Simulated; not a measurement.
The system is SnS.

```
CELL_PARAMETERS angstrom
3.66318 0.00000 0.00000
0.00000 3.66318 0.00000
0.00000 0.00000 3.66318
ATOMIC_POSITIONS crystal
Sn 0.00000 0.00000 0.00000
S 0.50000 0.50000 0.50000
```

The cell was built by a generator and needn't be a form met in nature.

| Quantity | Value |
| --- | --- |
| Program | unnamed code |
| Task | relaxation of cell and atoms |
| Functional | PBEsol0 |
| Potentials or basis | built-in PAW |
| Cutoff | 420 eV (not typed: the program's choice for these potentials) |
| k mesh | 4 × 4 × 4 |
| Occupations | fermi-dirac, width 0.05 eV |
| Spin | no spin polarisation |

At the start: volume 24.58 Å³/atom.

Problem. Where does the relaxation end?

Solution. It ends after 5 steps and the volume is 21.25 Å³/atom (-13.6 %); space group Pm-3m (No. 221, to 0.05 Å).

The path:
```
step  energy change (eV)  largest force (eV/Å)  volume (Å³)
   1              0.0000                0.0000        49.16
   2             -0.1939                0.0000        42.31
   3             -0.1940                0.0000        42.54
   4             -0.1940                0.0000        42.49
   5             -0.1926                0.0000        42.49
```

Final structure:
```
CELL_PARAMETERS angstrom
3.48953 0.00000 0.00000
0.00000 3.48953 0.00000
0.00000 0.00000 3.48953
ATOMIC_POSITIONS crystal
Sn 0.00000 0.00000 0.00000
S 0.50000 0.50000 0.50000
```

Caveat: the k mesh is coarse (spacing up to 0.43 Å⁻¹), so the values aren't converged, least of all with exact exchange; the plane-wave basis is chosen anew once the cell has moved, so the energies of steps on either side of that aren't comparable; the PAW data sets come from PBE, with cores solved anew for the run's functional, which leaves a small shift of forces and pressure.

A run of the PBEsol0 cell relaxation behind this (2 atoms in its input) took 25 s of wall time on 2 threads of AMD EPYC 9R45 (Zen 5), with a peak memory of 0.8 GiB. The command was `dft run input.yaml --threads 2 --pin off --max-ram 5632MiB --backend cpu --events-out ev --progress --plain --runs-dir out`. The host was shared, and the program was a development build.
